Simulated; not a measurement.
# Eu2Cu2O3, a cell with a point defect

```yaml
crystal:
  lattice:
    - [5.39909, 3.08318, 0.04920]
    - [-1.87003, 3.20499, -0.02530]
    - [0.09356, -2.12845, 5.80533]
  atoms:
    - { symbol: Cu, position: [0.01507, 0.98299, 0.01005] }
    - { symbol: Cu, position: [0.48452, 0.52152, 0.99587] }
    - { symbol: Eu, position: [0.26197, 0.70140, 0.49499] }
    - { symbol: Eu, position: [0.76763, 0.22917, 0.52002] }
    - { symbol: O, position: [0.05523, 0.15764, 0.35165] }
    - { symbol: O, position: [0.43302, 0.34285, 0.68426] }
    - { symbol: O, position: [0.95164, 0.82600, 0.67228] }
```

Method: PBE, no spin polarisation; PAW, plane waves to 420 eV, 3×5×3 (shifted by 0, 0.5, 0.5 steps) mesh, fermi-dirac occupations (width 0.1 eV), atoms fixed.

(1) Where is the largest force?

(2) Give the Bader charges.

(3) What does the stress say?

(4) What happens at the Fermi level?

(5) What do density and ELF say about some of the short contacts?

Origin: a cell with a point defect, so it need not be a known compound. Caveats: no spin polarisation, so a magnetic state may lie lower; open f shell without moments; the k mesh is coarse if the cell is a metal; atoms or cell far from equilibrium.

## Answers

(1) The largest is on O5: 2.03 eV/Å, components (0.46, -0.05, -1.97). It makes 11° with the line to a nearest neighbour, Cu1 at 1.98 Å, pointing towards it.

(2) Bader charges in e: Eu +1.66 to +1.76, Cu -0.20 to +0.47, O -1.25 to -1.22. In the mean Eu gives up most and O takes most.

(3) The pressure is -3.3 GPa (compression positive), so with the atoms held at these fractions the cell would first shrink; the forces are large, so a full relaxation may end otherwise. The principal stresses -7.0, -2.2, -0.8 GPa differ, so its shape would change too.

(4) It is a metal on this mesh, though the bands barely overlap, with about 47 states/eV a cell as the mean within 0.25 eV of the Fermi level, mostly Eu f (96 %).

(5) Cu–O at 1.81 Å: least valence density 0.91 e/Å³ and ELF 0.23 there. Eu–O at 2.18 Å: least valence density 0.63 e/Å³ and ELF 0.23 there. Both are smooth PAW fields, read partly inside the augmentation spheres.

Cost: the run behind this (7 atoms in its input) took 2.1 min on one thread (processor not recorded). The program was a development build.
